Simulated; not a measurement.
All numbers below come from an electronic-structure code, DFT PBE, scalar-relativistic, plane waves, PAW. All cells share a 420 eV cutoff and Γ-centred k meshes spaced at most about 0.3 Å⁻¹ (2π included). No spin polarisation.

All energies are static (0 K, no zero-point motion).

Compare these two cells of Be₂S₃, each relaxed at this level.

A.

Space group C2 (No. 5). a = 4.720 Å, b = 5.211 Å, c = 6.519 Å, α = 90.00°, β = 92.63°, γ = 90.00°
| atom | site | symmetry | x | y | z |
| --- | --- | --- | --- | --- | --- |
| Be | 4c | 1 | 0.7237 | 0.2261 | 0.8111 |
| S | 4c | 1 | 0.4074 | 0.0275 | 0.6439 |
| S | 2a | 2 | 0.5000 | 0.4929 | 0.0000 |

B.

Space group C2/m (No. 12). a = 6.127 Å, b = 3.428 Å, c = 17.937 Å, α = 90.00°, β = 96.86°, γ = 90.00°
```tsv
atom	site	symmetry	x	y	z
Be	4i	m	0.6703	0.0000	0.1506
Be	4i	m	0.1821	0.0000	0.5447
S	4i	m	0.8521	0.5000	0.1779
S	4i	m	0.1368	0.0000	0.4215
S	4i	m	0.7923	0.0000	0.0397
```

Problem. Which would you expect to be lower, and how large is the difference?

Solution. A is lower, by 15 meV/atom. A has space group C2 (No. 5), 16.0 Å³/atom and a gap of 1.31 eV on its mesh; B has space group C2/m (No. 12), 18.7 Å³/atom and a gap of 0.53 eV. A holds S–S pairs (shortest 2.11 Å); B holds S–S chains (shortest 2.25 Å). In A, Be has 4 S at 2.08–2.16 Å; S on a site of symmetry 1 is surrounded by 2 Be at 2.08–2.12 Å and 1 S at 2.11 Å; around S on a site of symmetry 2 lie 4 Be at 2.13–2.16 Å. In B, Be on its first site has 3 S at 2.07 Å and 1 S at 2.21 Å; Be on its second site has 4 S at 2.09–2.19 Å and 3 Be at 2.55–2.59 Å; S on its first site has 3 Be at 2.07 Å; 2 more sites not described. Both come from invented guesses.

Weakly bound directions are ill-defined at this level, which has no dispersion term (C2/m), and this can change margins and order among such cells. Kohn–Sham gaps at this level usually fall short of measured ones. Cells relaxed within their symmetry can be saddle points.
